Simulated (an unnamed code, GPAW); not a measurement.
# benzene-1,4-diselenol between two Al chains: relaxation, then transmission at several levels

Aim: the conductance of benzene-1,4-diselenol between two Al chains after relaxation, and whether geometry, basis or functional moves it most.

Method: unnamed-code plane waves; relaxation of the junction with the lead ends held; PAW set soft_1, in the first sound run; inputs show where later runs differ, in GPAW 26.7.0 and the unnamed code.

## (1) Set-up

The cell holds 26 atoms: 14 Al, 2 Se, 6 C and 4 H. Its edges and angles: a = 10.803 Å, b = 11.053 Å, c = 39.015 Å, α = 90.0°, β = 90.0°, γ = 90.0°. Regions: left lead, 7 atoms (7 Al); channel, 12 atoms (2 Se, 6 C and 4 H); right lead, 7 atoms (7 Al). Vacuum lies along a and b. The structure is stacked along c, and the current runs across the ab planes.

## (2) Relaxing the atoms

Transmission follows bond lengths closely, so the atoms between the held lead ends are relaxed first, from a slightly shaken start that lets symmetry break.

Input file input.yaml:

```yaml
crystal:
  lattice:
    - [10.803008261, 0.0, 0.0]
    - [0.0, 11.0532695656, 0.0]
    - [0.0, 0.0, 39.0147074014]
  atoms:
    - { symbol: Al, position: [0.5, 0.5, 0.0307576317] }
    - { symbol: Al, position: [0.5, 0.5, 0.092272895] }
    - { symbol: Al, position: [0.5, 0.5, 0.1537881584] }
    - { symbol: Al, position: [0.5, 0.5, 0.2153034217] }
    - { symbol: Al, position: [0.5, 0.5, 0.276818685] }
    - { symbol: Al, position: [0.4946540877, 0.4918066002, 0.3392216622] }
    - { symbol: Al, position: [0.504339852, 0.5036084817, 0.3995188805] }
    - { symbol: Se, position: [0.4997976438, 0.2933692329, 0.4159774475] }
    - { symbol: C, position: [0.502421493, 0.2941890917, 0.4646568303] }
    - { symbol: H, position: [0.3046197857, 0.2951090563, 0.4674750515] }
    - { symbol: H, position: [0.6989501652, 0.2929345151, 0.4670857231] }
    - { symbol: C, position: [0.3821567059, 0.2944419651, 0.4812711081] }
    - { symbol: C, position: [0.6133125816, 0.2918664477, 0.4826924287] }
    - { symbol: C, position: [0.3902959032, 0.2950758497, 0.5170028764] }
    - { symbol: C, position: [0.6064934364, 0.2998516354, 0.5178839396] }
    - { symbol: H, position: [0.3065330073, 0.2934476513, 0.5307835623] }
    - { symbol: H, position: [0.6991684568, 0.2907451288, 0.5317263416] }
    - { symbol: C, position: [0.5045706747, 0.2964768431, 0.5382721237] }
    - { symbol: Se, position: [0.5010298507, 0.2951058651, 0.5843804516] }
    - { symbol: Al, position: [0.4974183223, 0.5007505653, 0.5994681186] }
    - { symbol: Al, position: [0.499129995, 0.4991743536, 0.6607776302] }
    - { symbol: Al, position: [0.5, 0.5, 0.723181315] }
    - { symbol: Al, position: [0.5, 0.5, 0.7846965783] }
    - { symbol: Al, position: [0.5, 0.5, 0.8462118416] }
    - { symbol: Al, position: [0.5, 0.5, 0.907727105] }
    - { symbol: Al, position: [0.5, 0.5, 0.9692423683] }
kpoints:
  mp_grid: { grid: [1, 1, 2] }
hamiltonian:
  xc: pbe
  pseudopotentials: { kind: paw, paw: { folder: soft_1 } }
scf:
  occupations: { method: fermi_dirac, width: 0.1 }
relax:
  f_tol: 0.03
  max_steps: 80
  constraints: [{ sites: [0, 1, 2, 3, 4, 21, 22, 23, 24, 25] }]
```

Launch:

```
> dft run input.yaml --threads 4 --pin off --max-ram 8192MiB --backend cpu --events-out ev --progress --plain --runs-dir out
```

Numbers of over 12 decimals in the logs are rounded to 6 here.

The log of the run:

```text
Engine: dft, aarch64-unknown-linux-gnu
Pseudopotentials: kind: paw
Pseudopotential: Al, paw, valence charge 3, recommended cutoff 420 eV (normal), soft_1/Al.paw
Pseudopotential: Se, paw, valence charge 16, recommended cutoff 420 eV (normal), soft_1/Se.paw
Pseudopotential: C, paw, valence charge 4, recommended cutoff 420 eV (normal), soft_1/C.paw
Pseudopotential: H, paw, valence charge 1, recommended cutoff 420 eV (normal), soft_1/H.paw
Functional definition: PBE
  parameter kappa = 0.804
  parameter beta = 0.066725
  exchange = pbe_x(kappa = kappa, mu = beta*pi^2/3)
  correlation = pbe_c(beta = beta)
Crystal: 26 atoms, lattice volume = 4658.690 Å³
Basis set: ecut = 420 eV, 91023 PW (Γ), exchange–correlation on 150×150×540 points (8 copies of the dense FFT grid, shifted against one another)
Bands: 77, of which v1, the nominal top of the filled ones, is band 51 counted from 1 (50 counted from 0)
Symmetry: 1 space group operations
Space group: P1 (ITA 1), of the structure as read, at distance tolerance 1.7e-4 Å
k-points: 2
Non-local potential: Al, projectors of the file, l = 0: 2, l = 1: 2, l = 2: 1
Non-local potential: Se, projectors of the file, l = 0: 2, l = 1: 2, l = 2: 3, l = 3: 1
Non-local potential: C, projectors of the file, l = 0: 2, l = 1: 2, l = 2: 1
Non-local potential: H, projectors of the file, l = 0: 2, l = 1: 1
PAW form: soft (Blöchl's): semilocal exchange-correlation on the pseudo side does not see the compensation charge
PAW one-centre angular grid: Al, 110 points (default); XC on 64 Gauss nodes
PAW one-centre angular grid: Se, 590 points (default); XC on 64 Gauss nodes
PAW one-centre angular grid: C, 110 points (default); XC on 64 Gauss nodes
PAW one-centre angular grid: H, 110 points (default); XC on 64 Gauss nodes
Initial density: superposition of atomic densities (neutral atoms: chi_scale 0, normalization atom)
Initial wavefunctions: pseudopotential atomic-orbital guess
Functional: x = pbe(κ = 0.804, μ = 0.219515), c = pbe(β = 0.066725)
SCF iter   1: F=—  HF=-20016.473084 eV  |F-HF|=—  |Δ(HF+E_count)|=         —  Δρ=2.66e-2  dr2=1.34e2  ethr=3.10e-3  ⟨swp⟩=12.0  Hψ=853  notcnv=0  defer=1
preconditioner: auto → LDOS  [metal: Δε(μ)=0.079 eV  Ē_g=5.241 eV  σ=0.100 eV  W_gap=0.19  n_scr=252 (ndim 8)  ℏωp=4.0 eV  f_vac=0.694  D(μ)=27.64/eV (n_scr^D=84)  β→1.0]
SCF iter   2: F=—  HF=-20008.950830 eV  |F-HF|=—  |Δ(HF+E_count)|=    7.52e0  Δρ=1.79e-2  dr2=1.80e1  ethr=3.10e-3  ⟨swp⟩=13.5  Hψ=719  notcnv=0  defer=6
SCF iter   3: F=—  HF=-20005.104006 eV  |F-HF|=—  |Δ(HF+E_count)|=    3.85e0  Δρ=4.57e-3  dr2=1.94e0  ethr=3.10e-3  ⟨swp⟩=6.5  Hψ=451  notcnv=0  defer=8
SCF iter   4: F=—  HF=-20004.861387 eV  |F-HF|=—  |Δ(HF+E_count)|=   2.43e-1  Δρ=1.65e-3  dr2=3.88e-1  ethr=1.91e-3  ⟨swp⟩=4.5  Hψ=327  notcnv=0  defer=6
SCF iter   5: F=—  HF=-20004.847028 eV  |F-HF|=—  |Δ(HF+E_count)|=   1.44e-2  Δρ=1.15e-3  dr2=1.33e-1  ethr=3.80e-4  ⟨swp⟩=4.5  Hψ=288  notcnv=0  defer=6
SCF iter   6: F=—  HF=-20004.830335 eV  |F-HF|=—  |Δ(HF+E_count)|=   1.67e-2  Δρ=5.95e-4  dr2=3.55e-2  ethr=1.30e-4  ⟨swp⟩=5.0  Hψ=411  notcnv=0  defer=5
SCF iter   7: F=—  HF=-20004.823726 eV  |F-HF|=—  |Δ(HF+E_count)|=   6.61e-3  Δρ=1.89e-4  dr2=5.31e-3  ethr=3.48e-5  ⟨swp⟩=2.0  Hψ=213  notcnv=0  defer=5
SCF iter   8: F=—  HF=-20004.823979 eV  |F-HF|=—  |Δ(HF+E_count)|=   2.53e-4  Δρ=1.17e-4  dr2=2.00e-3  ethr=5.21e-6  ⟨swp⟩=2.0  Hψ=217  notcnv=0  defer=5
SCF iter   9: F=—  HF=-20004.823837 eV  |F-HF|=—  |Δ(HF+E_count)|=   1.42e-4  Δρ=4.30e-5  dr2=2.46e-4  ethr=1.97e-6  ⟨swp⟩=2.0  Hψ=221  notcnv=0  defer=5
SCF iter  10: F=-20004.823848 eV  HF=-20004.823845 eV  |F-HF|=3.06e-6  |Δ(HF+E_count)|=   8.19e-6  Δρ=1.52e-5  dr2=1.63e-5  ethr=2.21e-8  ⟨swp⟩=4.0  Hψ=638  notcnv=0
SCF 1 converged in 10 iterations: F = -20004.823848 eV  dr2 = 1.63e-5
  greatest PAW one-centre occupation: 1.000 electrons in one spin orbital (limit 2), on the Se atom at site 18 (counted from 0), in its partial waves of l = 2
relax step   1: F+E_penalty+E_count = -20004.82384826 eV  Δ(F+E_penalty+E_count) = +0.000e0 eV  max|allowed force component| = 6.449e0 eV/Å  Δτ_max = 0.0000 Å  (10 SCF iters, dr2 threshold 2.25e-5 eV, accepted)
Initial density: handed on by an earlier stage of this run
Initial wavefunctions: those handed on with the density
iter 1 solved again at ethr=6.82e-4 eV; its pass at ethr=3.10e-3 eV (dr2=6.96e-1 eV) is discarded
SCF iter   1: F=—  HF=-20006.092979 eV  |F-HF|=—  |Δ(HF+E_count)|=         —  Δρ=2.56e-3  dr2=6.58e-1  ethr=6.82e-4  ⟨swp⟩=3.5  Hψ=668  notcnv=0  defer=5
preconditioner: auto → LDOS  [metal: Δε(μ)=0.062 eV  Ē_g=5.478 eV  σ=0.100 eV  W_gap=0.15  n_scr=252 (ndim 8)  ℏωp=4.5 eV  f_vac=0.724  D(μ)=20.44/eV (n_scr^D=66)  β→1.0]
SCF iter   2: F=—  HF=-20006.041245 eV  |F-HF|=—  |Δ(HF+E_count)|=   5.17e-2  Δρ=1.40e-3  dr2=1.57e-1  ethr=6.45e-4  ⟨swp⟩=2.5  Hψ=284  notcnv=0  defer=5
SCF iter   3: F=—  HF=-20006.021248 eV  |F-HF|=—  |Δ(HF+E_count)|=   2.00e-2  Δρ=9.29e-4  dr2=6.73e-2  ethr=1.54e-4  ⟨swp⟩=2.5  Hψ=279  notcnv=0  defer=5
SCF iter   4: F=—  HF=-20006.007913 eV  |F-HF|=—  |Δ(HF+E_count)|=   1.33e-2  Δρ=2.21e-4  dr2=7.94e-3  ethr=6.60e-5  ⟨swp⟩=2.0  Hψ=273  notcnv=0  defer=4
SCF iter   5: F=—  HF=-20006.007446 eV  |F-HF|=—  |Δ(HF+E_count)|=   4.67e-4  Δρ=1.01e-4  dr2=1.15e-3  ethr=7.78e-6  ⟨swp⟩=2.0  Hψ=202  notcnv=0  defer=4
SCF iter   6: F=—  HF=-20006.007428 eV  |F-HF|=—  |Δ(HF+E_count)|=   1.83e-5  Δρ=5.23e-5  dr2=3.27e-4  ethr=1.13e-6  ⟨swp⟩=2.0  Hψ=214  notcnv=0  defer=4
SCF iter   7: F=-20006.007394 eV  HF=-20006.007430 eV  |F-HF|=3.68e-5  |Δ(HF+E_count)|=   2.19e-6  Δρ=2.30e-5  dr2=7.37e-5  ethr=9.80e-8  ⟨swp⟩=4.0  Hψ=569  notcnv=0
SCF 2 converged in 7 iterations: F = -20006.007394 eV  dr2 = 7.37e-5
relax step   2: F+E_penalty+E_count = -20006.00739355 eV  Δ(F+E_penalty+E_count) = -1.184e0 eV  max|allowed force component| = 2.722e0 eV/Å  Δτ_max = 0.1923 Å  (7 SCF iters, dr2 threshold 1.00e-4 eV, accepted)
iter 1 solved again at ethr=4.68e-4 eV; its pass at ethr=3.10e-3 eV (dr2=4.77e-1 eV) is discarded
SCF iter   1: F=—  HF=-20006.455439 eV  |F-HF|=—  |Δ(HF+E_count)|=         —  Δρ=1.76e-3  dr2=3.93e-1  ethr=4.68e-4  ⟨swp⟩=2.5  Hψ=562  notcnv=0  defer=5
preconditioner: auto → LDOS  [metal: Δε(μ)=0.044 eV  Ē_g=5.432 eV  σ=0.100 eV  W_gap=0.11  n_scr=252 (ndim 8)  ℏωp=4.5 eV  f_vac=0.724  D(μ)=19.20/eV (n_scr^D=54)  β→1.0]
SCF iter   2: F=—  HF=-20006.434554 eV  |F-HF|=—  |Δ(HF+E_count)|=   2.09e-2  Δρ=1.16e-3  dr2=1.13e-1  ethr=3.86e-4  ⟨swp⟩=2.5  Hψ=279  notcnv=0  defer=5
[...]
relax step  30: F+E_penalty+E_count = -20006.79712653 eV  Δ(F+E_penalty+E_count) = -7.828e-3 eV  max|allowed force component| = 5.821e-2 eV/Å  Δτ_max = 0.1942 Å  (8 SCF iters, dr2 threshold 1.02e-5 eV, accepted)
relax step  31: F+E_penalty+E_count = -20006.80179694 eV  Δ(F+E_penalty+E_count) = -4.670e-3 eV  max|allowed force component| = 4.745e-2 eV/Å  Δτ_max = 0.1978 Å  (11 SCF iters, accepted)
relax step  32: F+E_penalty+E_count = -20006.80514129 eV  Δ(F+E_penalty+E_count) = -3.344e-3 eV  max|allowed force component| = 6.216e-2 eV/Å  Δτ_max = 0.1924 Å  (11 SCF iters, accepted)
relax step  33: F+E_penalty+E_count = -20006.80697225 eV  Δ(F+E_penalty+E_count) = -1.831e-3 eV  max|allowed force component| = 9.359e-2 eV/Å  Δτ_max = 0.1950 Å  (9 SCF iters, dr2 threshold 2.57e-6 eV, accepted)
relax step  34: F+E_penalty+E_count = -20006.80882605 eV  Δ(F+E_penalty+E_count) = -1.854e-3 eV  max|allowed force component| = 8.705e-2 eV/Å  Δτ_max = 0.0970 Å  (7 SCF iters, dr2 threshold 8.76e-6 eV, accepted)
relax step  35: F+E_penalty+E_count = -20006.81141576 eV  Δ(F+E_penalty+E_count) = -2.590e-3 eV  max|allowed force component| = 3.506e-2 eV/Å  Δτ_max = 0.0623 Å  (7 SCF iters, dr2 threshold 6.56e-6 eV, accepted)
relax step  36: F+E_penalty+E_count = -20006.81335675 eV  Δ(F+E_penalty+E_count) = -1.941e-3 eV  max|allowed force component| = 2.328e-2 eV/Å  Δτ_max = 0.1390 Å  (10 SCF iters, accepted)
relax step  37: F+E_penalty+E_count = -20006.81518509 eV  Δ(F+E_penalty+E_count) = -1.828e-3 eV  max|allowed force component| = 2.533e-2 eV/Å  Δτ_max = 0.1951 Å  (11 SCF iters, accepted)
relax step  38: F+E_penalty+E_count = -20006.81664499 eV  Δ(F+E_penalty+E_count) = -1.460e-3 eV  max|allowed force component| = 2.535e-2 eV/Å  Δτ_max = 0.1951 Å  (10 SCF iters, accepted)
relax step  39: F+E_penalty+E_count = -20006.81767241 eV  Δ(F+E_penalty+E_count) = -1.027e-3 eV  max|allowed force component| = 3.428e-2 eV/Å  Δτ_max = 0.1915 Å  (11 SCF iters, accepted)
relax step  40: F+E_penalty+E_count = -20006.81832735 eV  Δ(F+E_penalty+E_count) = -6.549e-4 eV  max|allowed force component| = 3.618e-2 eV/Å  Δτ_max = 0.1973 Å  (9 SCF iters, dr2 threshold 1.18e-6 eV, accepted)
relax step  41: F+E_penalty+E_count = -20006.81883510 eV  Δ(F+E_penalty+E_count) = -5.077e-4 eV  max|allowed force component| = 2.348e-2 eV/Å  Δτ_max = 0.0624 Å  (8 SCF iters, dr2 threshold 1.31e-6 eV, accepted)
iter 1 solved again at ethr=3.34e-10 eV; its pass at ethr=3.10e-3 eV (dr2=3.40e-7 eV) is discarded
SCF iter   1: F=—  HF=-20006.818587 eV  |F-HF|=—  |Δ(HF+E_count)|=         —  Δρ=1.68e-6  dr2=3.43e-7  ethr=3.34e-10  ⟨swp⟩=1.0  Hψ=372  notcnv=0  defer=2
preconditioner: auto → LDOS  [metal: Δε(μ)=0.062 eV  Ē_g=5.506 eV  σ=0.100 eV  W_gap=0.15  n_scr=252 (ndim 8)  ℏωp=4.5 eV  f_vac=0.723  D(μ)=19.20/eV (n_scr^D=54)  β→1.0]
SCF iter   2: F=—  HF=-20006.818835 eV  |F-HF|=—  |Δ(HF+E_count)|=   2.48e-4  Δρ=1.76e-6  dr2=3.50e-7  ethr=3.34e-10  ⟨swp⟩=2.5  Hψ=242  notcnv=0  defer=2
SCF iter   3: F=—  HF=-20006.818835 eV  |F-HF|=—  |Δ(HF+E_count)|=   1.57e-8  Δρ=1.31e-6  dr2=1.95e-7  ethr=3.34e-10  ⟨swp⟩=2.0  Hψ=220  notcnv=0  defer=2
SCF iter   4: F=-20006.818835 eV  HF=-20006.818835 eV  |F-HF|=1.72e-8  |Δ(HF+E_count)|=   2.77e-8  Δρ=4.80e-7  dr2=2.64e-8  ethr=9.80e-11  ⟨swp⟩=3.0  Hψ=529  notcnv=0
SCF 42 converged in 4 iterations: F = -20006.818835 eV  dr2 = 2.64e-8
relax step  42: F+E_penalty+E_count = -20006.81883527 eV  Δ(F+E_penalty+E_count) = -1.694e-7 eV  max|allowed force component| = 2.336e-2 eV/Å  Δτ_max = 0.0000 Å  (4 SCF iters, accepted)
SCF converged after 4 iterations
Free energy (F): -20006.818835 eV
Harris-Foulkes:  -20006.818835 eV  (|F-HF|=1.72e-8)
Internal energy: -20006.192152 eV  (E = F + TS)
E sigma→0 (E₀):  -20006.505494 eV
Entropy (-TS):   -0.626683 eV (-24.103 meV/atom)
Fermi energy:    -3.274565 eV
--- Per-component energies (eV) ---
  E_band       = -1728.215469
  E_kinetic    = 1061.575297
  E_local      = -25993.665805  (includes V_loc(G=0)·N_el)
  E_nonlocal   = -411.558060
  E_hartree    = 12506.298323
  E_xc         = -970.567362
  E_vxc        = -920.343833  (∫ρ·V_xc dr)
  E_paw        = -11435.960773  (= ΣΔE_a)
  E_vpaw       = -476.815130  (= ΣTr[D̂ρ^β])
  E_aug_tail   = -0.005015  (compensation charges beyond the density's cutoff)
  E_ewald      = 5237.691243
  E_smearing   = -0.626683  (= −TS)
  E_closure    = -0.000000  (closes the sum)
  Σ components = -20006.818835   (vs F -20006.818835, Δ=0.00e0)
--- Forces (eV/Å), atoms counted from 1 ---
  atom   1  Al     0.00428920     0.00660318    -0.02493682
  atom   2  Al    -0.04674750    -0.01962925    -0.05401584
  atom   3  Al     0.10130521     0.03136969    -0.08430577
  atom   4  Al    -0.07612526    -0.01982821    -0.29333765
  atom   5  Al    -0.01578547    -0.00601508     0.77003399
  atom   6  Al     0.02336026     0.00640861    -0.01862689
  atom   7  Al    -0.01249688    -0.01130029     0.01085502
  atom   8  Se     0.02018402     0.01395159    -0.00078785
  atom   9  C      0.00953950    -0.00826178     0.01983088
  atom  10  H      0.01919179     0.00129272    -0.00327936
  atom  11  H     -0.01117977    -0.00374572     0.02136006
  atom  12  C      0.01319937     0.00154986    -0.01339332
  atom  13  C     -0.01338743     0.00655280     0.00503745
  atom  14  C      0.01258279     0.00875664    -0.00672354
  atom  15  C     -0.01351488    -0.01000540     0.01573533
  atom  16  H      0.01150287     0.00017774    -0.02032111
  atom  17  H     -0.01920043    -0.00060156     0.00429108
  atom  18  C     -0.00506391     0.00653819    -0.02078763
  atom  19  Se    -0.02247827     0.00978200     0.00402683
  atom  20  Al     0.01232622    -0.01100441    -0.01927875
  atom  21  Al    -0.01213680     0.00736108     0.01595774
  atom  22  Al    -0.00002350    -0.00213219    -0.75398729
  atom  23  Al     0.07686471    -0.03272154     0.28895392
  atom  24  Al    -0.09568501     0.04290042     0.07959925
  atom  25  Al     0.04227625    -0.02396282     0.05371865
  atom  26  Al    -0.00281295     0.00615091     0.02444506
  max |Σ_I F_I| component: 1.87e-4 eV/Å
--- Relaxed structure (42 steps of the walk, 42 accepted, 0 SCFs on fresh bases) ---
  F+E_penalty+E_count = -20006.81883527 eV   max|allowed force component| = 2.336e-2 eV/Å
  atoms:
    - { symbol: Al, position: [0.500000, 0.500000, 0.030758] }
    - { symbol: Al, position: [0.500000, 0.500000, 0.092272895] }
    - { symbol: Al, position: [0.500000, 0.500000, 0.1537881584] }
    - { symbol: Al, position: [0.500000, 0.500000, 0.215303] }
    - { symbol: Al, position: [0.500000, 0.500000, 0.276818685] }
    - { symbol: Al, position: [0.344857, 0.455085, 0.324399] }
    - { symbol: Al, position: [0.428598, 0.449499, 0.386769] }
    - { symbol: Se, position: [0.317073, 0.341591, 0.429396] }
    - { symbol: C, position: [0.423723, 0.346864, 0.469304] }
    - { symbol: H, position: [0.266715, 0.330308, 0.503466] }
    - { symbol: H, position: [0.599214, 0.360259, 0.442520] }
    - { symbol: C, position: [0.367246, 0.336818, 0.501520] }
    - { symbol: C, position: [0.552964, 0.354500, 0.467371] }
    - { symbol: C, position: [0.438873, 0.333199, 0.531283] }
    - { symbol: C, position: [0.624423, 0.353725, 0.497166] }
    - { symbol: H, position: [0.393138, 0.321942, 0.556039] }
    - { symbol: H, position: [0.724924, 0.360583, 0.495227] }
    - { symbol: C, position: [0.567999, 0.342373, 0.529358] }
    - { symbol: Se, position: [0.674792, 0.331775, 0.569172] }
    - { symbol: Al, position: [0.560596, 0.433865, 0.612381] }
    - { symbol: Al, position: [0.644408, 0.435792, 0.674827] }
    - { symbol: Al, position: [0.500000, 0.500000, 0.723181315] }
    - { symbol: Al, position: [0.500000, 0.500000, 0.7846965783] }
    - { symbol: Al, position: [0.500000, 0.500000, 0.8462118416] }
    - { symbol: Al, position: [0.500000, 0.500000, 0.907727105] }
    - { symbol: Al, position: [0.500000, 0.500000, 0.9692423683] }
```

It took 11 min on 4 threads of Arm Neoverse V1, shared host; peak memory 4.7 GiB; 42 min of CPU time.

Step by step (22 of 42):

```
step  energy less that of the first step (eV)  largest force component (eV/Å)
   1                                   0.0000                          6.4488
   3                                  -1.5890                          0.6449
   5                                  -1.7025                          0.0476
   7                                  -1.7638                          0.1860
   9                                  -1.8235                          0.0704
  11                                  -1.8677                          0.0679
  13                                  -1.8933                          0.1156
  15                                  -1.9040                          0.0430
  17                                  -1.9150                          0.0663
  19                                  -1.9192                          0.0826
  21                                  -1.9255                          0.2080
  22                                  -1.9304                          0.1363
  24                                  -1.9418                          0.1496
  26                                  -1.9521                          0.0720
  28                                  -1.9617                          0.1273
  30                                  -1.9733                          0.0582
  32                                  -1.9813                          0.0622
  34                                  -1.9850                          0.0871
  36                                  -1.9895                          0.0233
  38                                  -1.9928                          0.0253
  40                                  -1.9945                          0.0362
  42                                  -1.9950                          0.0234
```

The atoms that moved most (Å):

```
atom      dx      dy      dz  length
 Se8  -1.974   0.533   0.524   2.111
Se19   1.877   0.405  -0.593   2.010
Al21   1.569  -0.701   0.548   1.804
 Al6  -1.618  -0.406  -0.578   1.766
 H17   0.278   0.772  -1.424   1.643
 H11  -1.077   0.744  -0.958   1.623
 H10  -0.409   0.389   1.404   1.514
 H16   0.936   0.315   0.985   1.395
```

Final coordinates:

```cif
data_structure
_symmetry_space_group_name_H-M 'P 1'
_symmetry_Int_Tables_number 1
_cell_length_a 10.8030
_cell_length_b 11.0533
_cell_length_c 39.0147
_cell_angle_alpha 90.000
_cell_angle_beta 90.000
_cell_angle_gamma 90.000
_cell_volume 4658.69
loop_
_atom_site_label
_atom_site_type_symbol
_atom_site_fract_x
_atom_site_fract_y
_atom_site_fract_z
_atom_site_occupancy
Al1 Al 0.50000 0.50000 0.03076 1
Al2 Al 0.50000 0.50000 0.09227 1
Al3 Al 0.50000 0.50000 0.15379 1
Al4 Al 0.50000 0.50000 0.21530 1
Al5 Al 0.50000 0.50000 0.27682 1
Al6 Al 0.34486 0.45509 0.32440 1
Al7 Al 0.42860 0.44950 0.38677 1
Se8 Se 0.31707 0.34159 0.42940 1
C9 C 0.42372 0.34686 0.46930 1
H10 H 0.26672 0.33031 0.50347 1
H11 H 0.59921 0.36026 0.44252 1
C12 C 0.36725 0.33682 0.50152 1
C13 C 0.55296 0.35450 0.46737 1
C14 C 0.43887 0.33320 0.53128 1
C15 C 0.62442 0.35373 0.49717 1
H16 H 0.39314 0.32194 0.55604 1
H17 H 0.72492 0.36058 0.49523 1
C18 C 0.56800 0.34237 0.52936 1
Se19 Se 0.67479 0.33177 0.56917 1
Al20 Al 0.56060 0.43387 0.61238 1
Al21 Al 0.64441 0.43579 0.67483 1
Al22 Al 0.50000 0.50000 0.72318 1
Al23 Al 0.50000 0.50000 0.78470 1
Al24 Al 0.50000 0.50000 0.84621 1
Al25 Al 0.50000 0.50000 0.90773 1
Al26 Al 0.50000 0.50000 0.96924 1
```

This step gave:

- free energy: -20006.8188 eV
- smearing term TS: 0.6267 eV
- symmetry operations: 1

The relaxation lowered the energy of the cell by 1.99 eV.

(Part 1 of 4 ends here.)

[Logs are printed without paths, hosts, clocks, repeated set-up lines and the standing remarks that a program may print on its own settings, such as how far it seeks lower states.]

[Hosts, paths, dates, database ids (printed as entryN), source tags and the programs' standing remarks are cut or masked in the printed files.]
